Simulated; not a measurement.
Theory: DFT PBE, scalar-relativistic, plane waves, PAW. All cells share a 420 eV cutoff and Γ-centred k meshes spaced at most about 0.3 Å⁻¹ (2π included). No spin polarisation.

These are static total energies at zero pressure.

Two relaxed structures of BaSr2S3:

A.

```cif
data_structure
_symmetry_space_group_name_H-M 'R3m:H'
_symmetry_Int_Tables_number 160
_cell_length_a 5.1448
_cell_length_b 5.1448
_cell_length_c 28.4453
_cell_angle_alpha 90.000
_cell_angle_beta 90.000
_cell_angle_gamma 120.000
_cell_volume 652.05
loop_
_atom_site_label
_atom_site_type_symbol
_atom_site_symmetry_multiplicity
_atom_site_Wyckoff_symbol
_atom_site_fract_x
_atom_site_fract_y
_atom_site_fract_z
_atom_site_occupancy
Ba1 Ba 3 a 0.66667 0.33333 0.31408 1
Sr1 Sr 3 a 0.66667 0.33333 0.09208 1
Sr2 Sr 3 a 0.00000 0.00000 0.19539 1
S1 S 3 a 0.66667 0.33333 0.20019 1
S2 S 3 a 0.00000 0.00000 0.09484 1
S3 S 3 a 0.33333 0.66667 0.32159 1
```

B.

```cif
data_structure
_symmetry_space_group_name_H-M 'P-3m1'
_symmetry_Int_Tables_number 164
_cell_length_a 4.3683
_cell_length_b 4.3683
_cell_length_c 10.7217
_cell_angle_alpha 90.000
_cell_angle_beta 90.000
_cell_angle_gamma 120.000
_cell_volume 177.18
loop_
_atom_site_label
_atom_site_type_symbol
_atom_site_symmetry_multiplicity
_atom_site_Wyckoff_symbol
_atom_site_fract_x
_atom_site_fract_y
_atom_site_fract_z
_atom_site_occupancy
Ba1 Ba 1 a 0.00000 0.00000 0.00000 1
Sr1 Sr 2 d 0.66667 0.33333 0.66062 1
S1 S 2 d 0.66667 0.33333 0.17881 1
S2 S 1 b 0.00000 0.00000 0.50000 1
```

Task: Which is lower in energy, and by how much?

Result: B is lower, by 193 meV/atom. A has space group R3m (No. 160), 36.2 Å³/atom and a gap of 2.64 eV on its mesh; B has Ba and Sr ordered on rock salt sites, space group P-3m1 (No. 164), 29.5 Å³/atom and a gap of 2.34 eV. Counting S atoms around Ba and Sr (those within 1.25 times the shortest such distance or 1.15 times the sum of covalent radii; a slash parts the counts of unlike sites), A has Ba 5, Sr 4/5 and B has Ba 6, Sr 6. The denser one is the lower, and pressure would at first widen the difference. In A, Ba is surrounded by 3 S at 2.98 Å, 2 S at 3.24–3.25 Å and 6 Sr at 4.34–4.50 Å; Sr on its first site has 5 S at 2.95–3.08 Å, 3 Sr at 4.18 Å and 3 Ba at 4.34 Å; S on its first site is surrounded by 4 Sr at 2.97–3.08 Å and 1 Ba at 3.24 Å; 3 more sites not described. In B, around Ba lie 6 S at 3.17 Å, 6 Ba at 4.37 Å and 6 Sr at 4.43 Å; Sr has 6 S at 3.05 Å, 9 Sr at 4.27–4.37 Å and 3 Ba at 4.43 Å; around S on a site of symmetry 3m lie 3 Sr at 3.05 Å and 3 Ba at 3.17 Å; 1 more site not described. Both come from invented guesses.

Kohn–Sham gaps at this level usually fall short of measured ones. Cells relaxed within their symmetry can be saddle points.
